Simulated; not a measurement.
Structure relaxation of CoSn3

Level of theory: DFT PBE, scalar-relativistic, plane waves, PAW. Cutoff 420 eV, Γ-centred k mesh, Gaussian smearing, collinear spin, first started from parallel moments.

CoSn3 was placed on the A15 structure type (Pm-3n, No. 223), with Co in place of Si, Sn in place of Cr, at a guessed volume.

```
Co Sn
1.0
     5.52338    0.00000    0.00000
     0.00000    5.52338    0.00000
     0.00000    0.00000    5.52338
Co Sn
2 6
Cartesian
  0.0000 0.0000 0.0000
  2.7617 2.7617 2.7617
  0.0000 2.7617 1.3808
  0.0000 2.7617 4.1425
  1.3808 0.0000 2.7617
  4.1425 0.0000 2.7617
  2.7617 4.1425 0.0000
  2.7617 1.3808 0.0000
```

Steps on the 4×4×4 mesh (8 atoms). 5 of 5 steps are shown, and the free energy counts from the last. Trial steps that were taken back and renewals of the plane-wave basis can be among the rows.

| step | ΔF (meV/atom) | V (Å³/atom) | P (GPa) |
| --- | --- | --- | --- |
| 1 | 25.2 | 21.06 | 5.24 |
| 2 | 13.9 | 24.05 | -2.90 |
| 3 | 1.0 | 22.89 | -0.43 |
| 4 | 0.7 | 22.73 | -0.02 |
| 5 | 0.0 | 22.73 | -0.01 |

A final relaxation ran on a 8×8×8 mesh. The relaxed crystal, Pm-3n (No. 223):

Space group Pm-3n (No. 223). a = 5.672 Å, b = 5.672 Å, c = 5.672 Å, α = 90.00°, β = 90.00°, γ = 90.00°
| atom | site | symmetry | x | y | z |
| --- | --- | --- | --- | --- | --- |
| Co | 2a | m-3. | 0.0000 | 0.0000 | 0.0000 |
| Sn | 6c | -4m.2 | 0.0000 | 0.5000 | 0.2500 |

```yaml
Volume_per_atom: 22.81 Å³
Density: 7.55 g/cm³
Energy_over_the_elements: 0.45 eV/atom
Gap_on_the_8×8×8_mesh: 0 eV (a metal)
Net_moment_per_atom: 0.34 μB
Largest_site_moment: 1.52 μB
```

Energies over the elements count from the elements' standard structures at the same level, with no empirical corrections.

The final run used a 8×8×8 mesh on its 8-atom cell and 0.10 eV smearing. The k mesh leaves about 4 meV/atom of noise in metals.

Symmetry constrained the relaxation, so the result can be a saddle point.

Cost: 3 runs of about 4.9 core-minutes in all, on Intel Xeon 6975P-C (Granite Rapids) (shared hosts).